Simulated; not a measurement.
BaAgP: reading a single point

```
Ag P Ba
1.0
     2.29711    3.97870    0.00000
    -2.29711    3.97870    0.00000
     0.00000    0.00000    8.71638
Ag P Ba
2 2 2
Direct
  0.00000 0.00000 0.00000
  0.00000 0.00000 0.50000
  0.33330 0.33340 0.75000
  0.66660 0.66670 0.25000
  0.33330 0.33340 0.25000
  0.66660 0.66670 0.75000
```

Method: PBE, no spin polarisation; PAW, plane waves to 420 eV, 9×9×4 Γ-centred mesh, fermi-dirac occupations (width 0.1 eV), atoms fixed.

Task: What is the formation energy?

Result: 0.35 eV an atom against the elements' usual phases (free molecules for gases, crystals otherwise, with no correction for O₂ or N₂), so at this geometry it isn't bound against them. Relaxing would lower it.

Task: Is there a gap?

Result: It is a metal, with about 2.1 states/eV a cell as the mean within 0.25 eV of the Fermi level, mostly P p (63 %) and Ag s (12 %).

Task: Describe some of the short contacts.

Result: P–Ba at 2.65 Å: least valence density 0.40 e/Å³ and ELF 0.33 there. Ag–P at 3.43 Å: least valence density 0.11 e/Å³ and ELF 0.19 there. Ag–Ba at 3.43 Å: least valence density 0.09 e/Å³ and ELF 0.07 there. Both are smooth PAW fields, read partly inside the augmentation spheres.

Task: How is the charge shared?

Result: Bader charges in e: Ba +1.08, Ag -0.14, P -0.93. In the mean Ba gives up most and P takes most.

Task: What does the stress say?

Result: The pressure is 11.2 GPa (compression positive), so with the atoms held at these fractions the cell would first expand. The principal stresses -4.7, 19.1, 19.1 GPa differ, so its shape would change too.

Origin: a known structure type with other elements, at an estimated volume, so it need not be a known compound.

Time and hardware: the run behind this (6 atoms in its input) took 47 s of wall time on one thread (processor not recorded). The program was a development build.
